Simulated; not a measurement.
# MgCl2: the cost of one run

Method: DFT PBEsol, scalar-relativistic, plane waves, PAW.

The COD entry's cell or inner coordinates are ideal or old and differ from later refinements, so a difference from it is no clean test against experiment.

### Step 1. The structure to begin with

The structure is trigonal, space group R-3m (No. 166). The conventional cell has a = 3.596 Å, b = 3.596 Å, c = 17.589 Å, α = 90.00°, β = 90.00°, γ = 120.00°. Mg (site symmetry -3m) is surrounded by 6 Cl at 2.54 Å. Cl (site symmetry 3m) has 3 Mg at 2.54 Å as nearest neighbours.

Coordinates:

```cif
data_structure
_symmetry_space_group_name_H-M 'P 1'
_symmetry_Int_Tables_number 1
_cell_length_a 6.2197
_cell_length_b 6.2197
_cell_length_c 6.2197
_cell_angle_alpha 33.606
_cell_angle_beta 33.606
_cell_angle_gamma 33.606
_cell_volume 65.66
loop_
_atom_site_label
_atom_site_type_symbol
_atom_site_fract_x
_atom_site_fract_y
_atom_site_fract_z
_atom_site_occupancy
Mg1 Mg 0.00000 0.00000 0.00000 1
Cl1 Cl 0.25000 0.25000 0.25000 1
Cl2 Cl 0.75000 0.75000 0.75000 1
```

Source of the structure: the Crystallography Open Database.

(A quick probe on a coarse mesh, which set the mesh and smearing, is not shown.)

### Step 3. Rough relaxation on the coarse mesh

input.yaml reads:

```yaml
crystal:
  lattice:
    - [1.7980005733, 1.038076115, 5.863]
    - [-1.7980005733, 1.038076115, 5.863]
    - [0.0, -2.07615223, 5.863]
  atoms:
    - { symbol: Mg, position: [0.0, 0.0, 0.0] }
    - { symbol: Cl, position: [0.25, 0.25, 0.25] }
    - { symbol: Cl, position: [0.75, 0.75, 0.75] }
basis:
  ecutwfc: 420
kpoints:
  mp_grid: { grid: [6, 6, 6] }
hamiltonian:
  xc: pbesol
scf:
  occupations: { method: gaussian, width: 0.1 }
output:
  forces: true
  stress: true
  eigenvalues: true
relax:
  adjacent_minimum: "off"
  f_tol: 0.05
  max_steps: 80
  cell: { stress_tol: 0.5 }
```

**Question.** How long does this run take on 1 thread of an Arm CPU, shared host, and how much memory does it need?

About 7.2 s, with a peak of 0.33 GiB.
